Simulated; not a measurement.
An input:

```yaml
crystal:
  lattice:
    - [2.8467663344, 0.0, 0.0]
    - [-1.4233831672, 2.4653719642, 0.0]
    - [0.0, 0.0, 5.0587568387]
  atoms:
    - { symbol: Ta, position: [0.3333333333, 0.6666666667, 0.25] }
    - { symbol: Ta, position: [0.6666666667, 0.3333333333, 0.75] }
hamiltonian:
  xc: r2scan
  pseudopotentials:
    kind: paw
    paw:
      Ta: "pseudopotentials/Ta.paw"
basis:
  ecutwfc: 500
  fft_grid_basis: typed
kpoints:
  mp_grid: { grid: [14, 14, 7], shift: [0, 0, 0] }
magnetization:
  spin_polarized: false
scf:
  occupations: { method: fermi_dirac, width: 0.1 }
  lower_state_search: "off"
output:
  stress: true
  write_density: true
  write_potential: true
  elf: true
  volumetric_format: npy
```

Output

```
Engine: dft, x86_64-unknown-linux-gnu
Pseudopotentials: kind: paw
Pseudopotential: Ta, paw, valence charge 13, recommended cutoff 500 eV (meta_gga) 
Functional definition: r2SCAN
  parameter k0 = 0.174
  parameter k1 = 0.065
  parameter a1 = 4.9479
  exchange = r2scan_x(k0 = k0, k1 = k1, a1 = a1)
  correlation = r2scan_c
Crystal: 2 atoms, lattice volume = 35.504 Å³
Basis set: ecut = 500 eV, 895 PW (Γ), exchange–correlation on 96×96×160 points (64 copies of the dense FFT grid, shifted against one another)
Bands: 17, of which v1, the nominal top of the filled ones, is band 13 counted from 1 (12 counted from 0)
Symmetry: 24 space group operations
Space group: P63/mmc (ITA 194), of the structure as read, at distance tolerance 3.3e-5 Å
k-points: 96 of 1372
Non-local potential: Ta, projectors of the file, l = 0: 3, l = 1: 2, l = 2: 2, l = 3: 1
PAW form: soft (Blöchl's): semilocal exchange-correlation on the pseudo side does not see the compensation charge
PAW frozen core: Ta, regenerated for the run's functional (the file was generated under x = pbe(κ = 0.804, μ = 0.2195149727645171), c = pbe(β = 0.06672455060314922))
PAW one-centre angular grid: Ta, 590 points (default); XC on 160 Gauss nodes
Initial density: superposition of atomic densities (neutral atoms: chi_scale 0, normalization atom), corrected by the library's trained network
Initial wavefunctions: pseudopotential atomic-orbital guess
Functional: x = r2scan, c = r2scan; τ floored in thin density (d = 2e-4 eV/Å³)
SCF iter   1: F=-19888.024352 eV  HF=-19887.990710 eV  |F-HF|=3.36e-2  |Δ(HF+E_count)|=         —  Δρ=8.65e-3  dr2=1.29e-2  dr2_τ=3.56e-2  ethr=1.77e-3  ⟨swp⟩=5.4  Hψ=8438  notcnv=0
SCF iter   2: F=-19888.028211 eV  HF=-19888.027792 eV  |F-HF|=4.18e-4  |Δ(HF+E_count)|=   3.71e-2  Δρ=5.52e-3  dr2=5.19e-3  dr2_τ=5.51e-4  ethr=4.98e-5  ⟨swp⟩=2.1  Hψ=3390  notcnv=0
SCF iter   3: F=-19888.029075 eV  HF=-19888.029048 eV  |F-HF|=2.64e-5  |Δ(HF+E_count)|=   1.26e-3  Δρ=6.74e-4  dr2=1.11e-4  dr2_τ=3.03e-5  ethr=1.99e-5  ⟨swp⟩=2.0  Hψ=2500  notcnv=0
SCF iter   4: F=-19888.029086 eV  HF=-19888.029083 eV  |F-HF|=3.60e-6  |Δ(HF+E_count)|=   3.44e-5  Δρ=2.91e-4  dr2=2.09e-5  dr2_τ=1.13e-6  ethr=4.28e-7  ⟨swp⟩=2.5  Hψ=3122  notcnv=0
SCF iter   5: F=-19888.029086 eV  HF=-19888.029086 eV  |F-HF|=3.69e-7  |Δ(HF+E_count)|=   2.89e-6  Δρ=5.85e-5  dr2=6.99e-7  dr2_τ=8.02e-8  ethr=8.04e-8  ⟨swp⟩=2.6  Hψ=2177  notcnv=0
SCF iter   6: F=-19888.029086 eV  HF=-19888.029086 eV  |F-HF|=4.22e-8  |Δ(HF+E_count)|=   4.01e-7  Δρ=1.68e-5  dr2=5.01e-8  dr2_τ=6.30e-9  ethr=3.85e-10  ⟨swp⟩=9.9  Hψ=11716  notcnv=0
SCF 1 converged in 6 iterations: F = -19888.029086 eV  dr2 = 5.01e-8
SCF converged after 6 iterations
Free energy (F): -19888.029086 eV
Harris-Foulkes:  -19888.029086 eV  (|F-HF|=4.22e-8)
Internal energy: -19887.954040 eV  (E = F + TS)
E sigma→0 (E₀):  -19887.991563 eV
Entropy (-TS):   -0.075047 eV (-37.523 meV/atom)
Fermi energy:    19.261910 eV
--- Per-component energies (eV) ---
  E_band       = -223.068501
  E_kinetic    = 736.332650
  E_local      = -1086.385672  (includes V_loc(G=0)·N_el)
  E_nonlocal   = 30.771101
  E_hartree    = 379.972812
  E_xc         = -409.424360
  E_vxc        = -445.053777  (∫ρ·V_xc dr)
  E_paw        = -16846.288389  (= ΣΔE_a)
  E_vpaw       = -241.209417  (= ΣTr[D̂ρ^β])
  E_aug_tail   = 0.000162  (compensation charges beyond the density's cutoff)
  E_vtau       = 22.532169  (kinetic-family band-sum trace: ∫τ·v_τ [+ j·A + Jᵃ·Aᵃ] dr)
  E_ewald      = -2691.419782
  E_core_change = -1.512561  (= ΣΔE_core)
  E_smearing   = -0.075047  (= −TS)
  E_closure    = 0.000000  (closes the sum)
  Σ components = -19888.029086   (vs F -19888.029086, Δ=0.00e0)
--- Stress (GPa, compression-positive) ---
        9.448857       0.000000       0.000000
       -0.000000       9.448857       0.000000
        0.000000       0.000000       7.984097
  P = ⅓ Tr σ = 8.9606 GPa (89.606 kbar)
--- Band table (eV; the first three rows and the last of 96) ---
  k-point 0: bands = ["-50.0083", "-49.9223", "-16.4542", "-15.4013", "-15.2837", "-15.2837", "-15.1812", "-15.1812", "10.4588", "13.9401", "18.6269", "19.1061", "19.9518", "19.9518", "20.5936", "20.5936", "22.6800"]
  k-point 1: bands = ["-50.0041", "-49.9266", "-16.4053", "-15.4571", "-15.2787", "-15.2787", "-15.1863", "-15.1863", "10.6569", "13.8595", "18.5197", "18.7994", "19.9267", "19.9267", "20.5113", "20.5113", "22.8734"]
  k-point 2: bands = ["-49.9922", "-49.9386", "-16.2667", "-15.6112", "-15.2645", "-15.2645", "-15.2006", "-15.2006", "11.2170", "13.5434", "18.2272", "18.2548", "19.9017", "19.9017", "20.3136", "20.3136", "23.3707"]
  k-point 95: bands = ["-49.8335", "-49.8319", "-16.3083", "-16.2909", "-16.0898", "-16.0415", "-15.5877", "-15.5714", "16.2513", "16.4909", "17.2487", "17.3151", "18.4958", "18.5999", "20.8514", "21.4064", "24.8856"]
```

Launched by

```sh
dft run input.yaml --threads 1 --pin off --max-ram 3584MiB --backend cpu --events-out ev --progress --plain --runs-dir out
```

On 1 thread of Intel(R) Xeon(R) Platinum 8259CL CPU @ 2.50GHz (Skylake/Cascade Lake) (shared host) this took about 10 s of wall time and 9.9 s of CPU time.
